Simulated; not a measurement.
Below is a relaxed structure of Hf₂SnSe₆. The cell was found from a structure generator's guess, not taken from experiment.

Theory: DFT PBE, scalar-relativistic, plane waves, PAW. Cutoff 420 eV, Γ-centred mesh, Gaussian smearing, no spin polarisation.

```yaml
crystal:
  lattice:
    - [9.97681, -1.90063, 0.00000]
    - [9.97681, 1.90063, 0.00000]
    - [-0.11188, 0.00000, 7.15288]
  atoms:
    - { symbol: Hf, position: [0.16962, 0.16962, 0.97454] }
    - { symbol: Hf, position: [0.83038, 0.83038, 0.02546] }
    - { symbol: Sn, position: [0.50000, 0.50000, 0.00000] }
    - { symbol: Se, position: [0.71738, 0.71738, 0.21337] }
    - { symbol: Se, position: [0.38750, 0.38750, 0.23524] }
    - { symbol: Se, position: [0.06122, 0.06122, 0.21190] }
    - { symbol: Se, position: [0.61250, 0.61250, 0.76476] }
    - { symbol: Se, position: [0.28262, 0.28262, 0.78663] }
    - { symbol: Se, position: [0.93878, 0.93878, 0.78810] }
```

The zero of energy is the elements' standard structures at the same level; no fitted shifts are applied. The references include grey tin.

Question: Find its symmetry and describe it.

Answer: C2/m (No. 12), with Hf and Sn ordered on cadmium iodide sites. Conventional cell: a = 19.954 Å, b = 3.801 Å, c = 7.154 Å, β = 90.9°. Hf has 6 Se at 2.64–2.77 Å; Sn is surrounded by 6 Se at 2.71–2.83 Å; Se on its first site has 3 Hf at 2.64–2.72 Å; Se on its second site has 2 Hf at 2.67 Å and 1 Sn at 2.83 Å; 1 more site not described.

Question: How far does it lie from the elements in energy?

Answer: −0.981 eV/atom. It lies below the elements, which doesn't yet make it stable against other compounds or structures.

Question: Is it a metal?

Answer: No, the gap on the 10×10×6 mesh is 0.42 eV.

The last run used a 10×10×6 mesh (in the run's order of axes) for its 9-atom cell and Gaussian smearing of 0.02 eV. No dispersion correction is applied, so the spacing and binding between layers, chains or molecules are poorly described. These runs have no spin–orbit coupling, which can matter for Hf. Kohn–Sham gaps at this level usually fall short of measured ones. The reference form of Se is held partly by dispersion forces, which this level lacks. Symmetry constrained the relaxation, so the result can be a saddle point.

Wall-clock times with 9 atoms in the input, where recorded: PBE single point, 18 s; PBE cell relaxation, 3.1 min. They ran on 4 threads of Arm Neoverse V2. Launch command: `dft run input.yaml --threads 4 --pin off --max-ram 8192MiB --backend cpu --events-out ev --progress --plain --runs-dir out`. The times give a sense of scale, and aren't a controlled comparison. The hosts were shared with other jobs. The program was a development build.
